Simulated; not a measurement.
KScO$_{2}$, a known structure type with other elements, at an estimated volume

```
K Sc O
1.0
     3.48954    0.00000    0.00000
    -1.74477    3.02203    0.00000
     0.00000   -2.01469    5.97755
K Sc O
1 1 2
Direct
  0.50000 0.00000 0.50000
  0.00000 0.00000 0.00000
  0.26200 0.52400 0.78600
  0.73800 0.47600 0.21400
```

Level: PBEsol, no spin polarisation; 420 eV; 9×9×9 Γ-centred mesh; fermi-dirac occupations (width 0.0124 eV); the program, fixed geometry.

What do density and ELF say about some of the short contacts?

Sc–O at 2.39 Å: least valence density 0.29 e/Å³ and ELF 0.16 there. K–O at 2.64 Å: least valence density 0.15 e/Å³ and ELF 0.05 there, a closed-shell (ionic or weak) contact. These are pseudo-fields; inside the PAW spheres they differ from the all-electron ones.

What is the character of the valence top and the conduction bottom?

Within 0.7 eV of the edges, the states project mainly on O p (94 %) below the gap and on Sc d (88 %) above it.

What is the band gap?

The gap is 2.76 eV, indirect (the least direct gap found is 3.15 eV). A semilocal functional usually gives too small a gap.

Is the cell too large or too small?

The pressure is -16.6 GPa (compression positive), so with the atoms held at these fractions the cell would first shrink; the forces are large, so a full relaxation may end otherwise. The principal stresses -19.2, -19.2, -11.4 GPa differ, so its shape would change too.

What is the formation energy?

-2.49 eV an atom against the elements' usual phases (free molecules for gases, crystals otherwise, with no correction for O₂ or N₂), so it is bound against them; other compounds may still compete. Relaxing would lower it.

Which atom feels the largest force, and which way?

The largest is on O3 (and as large on other atoms): 2.77 eV/Å, components (0.00, 0.00, 2.77). It makes 58° with the line to a nearest neighbour, Sc2 at 2.39 Å.

Give the Bader charges.

Bader charges in e: K +0.79, Sc +1.98, O -1.38. In the mean Sc gives up most and O takes most.

Origin: a known structure type with other elements, at an estimated volume, so it need not be a known compound. Caveats: atoms or cell far from equilibrium.

Time and hardware: the run behind this (4 atoms in its input) needed 27 s on one thread (processor not recorded). The program was a development build.
